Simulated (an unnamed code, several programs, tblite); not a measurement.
Energy against volume for LaBi in the rocksalt structure, at fixed shape and fractional coordinates, computed by several methods (PBE and r2SCAN, where shown, with plane waves in the unnamed code); the cell shown is that of r2SCAN. It is cubic, Fm-3m (No. 225); conventional cell a = 6.660 Å, 36.93 Å³ an atom. La is surrounded by 6 Bi at 3.33 Å; Bi is surrounded by 6 La at 3.33 Å. Spin-unpolarised throughout; all numbers are computed. Energies count from each curve's lowest point; fits are third-order Birch-Murnaghan.

```cif
data_structure
_symmetry_space_group_name_H-M 'Fm-3m'
_symmetry_Int_Tables_number 225
_cell_length_a 6.6600
_cell_length_b 6.6600
_cell_length_c 6.6600
_cell_angle_alpha 90.000
_cell_angle_beta 90.000
_cell_angle_gamma 90.000
_cell_volume 295.40
loop_
_atom_site_label
_atom_site_type_symbol
_atom_site_symmetry_multiplicity
_atom_site_Wyckoff_symbol
_atom_site_fract_x
_atom_site_fract_y
_atom_site_fract_z
_atom_site_occupancy
La1 La 4 a 0.00000 0.00000 0.00000 1
Bi1 Bi 4 b 0.50000 0.00000 0.00000 1
```

PBE, on the shape of its own relaxed cell:
```tsv
V (Å³/atom)	E (meV/atom)
34.776	21.90
35.886	5.13
36.996	0.00
38.106	4.82
39.216	18.12
```
V₀ = 36.98 Å³ an atom and B₀ = 48 GPa.

r2SCAN, on the shape of its own relaxed cell:
```
V (Å³/atom)  E (meV/atom)
     34.710         24.26
     35.818          5.88
     36.926          0.00
     38.033          4.81
     39.141         18.67
```
V₀ = 36.95 Å³ an atom and B₀ = 51 GPa.

light PBE (260 eV, its own mesh), on the shape of the cell shown:
```tsv
V (Å³/atom)	E (meV/atom)
33.971	57.61
35.448	18.79
36.926	12.01
38.403	0.00
39.880	32.75
41.357	56.94
```
The points scatter about a smooth fit, as a low cutoff and a light mesh can make them, so no fit is quoted.

GFN1-xTB (tblite), on the shape of the cell shown, as a cluster of 64 atoms at the zone centre:
```
V (Å³/atom)  E (meV/atom)
     32.494        274.23
     34.710        159.78
     36.926         81.31
     39.141         29.55
     41.357          0.00
```
The lowest point is an end point, so the minimum isn't bracketed.

Wall times, where recorded: PBE single point in the unnamed code (11 runs, 2 atoms), 0.81 to 1.6 s each on 2 threads; r2SCAN single point in the unnamed code (5 runs, 2 atoms), 3.7 to 4 s each on 2 threads. They ran on Intel Xeon Platinum 8259CL (Skylake/Cascade Lake). Each time covers all that its run computed. The hosts were shared with other jobs. The unnamed code was a development build.
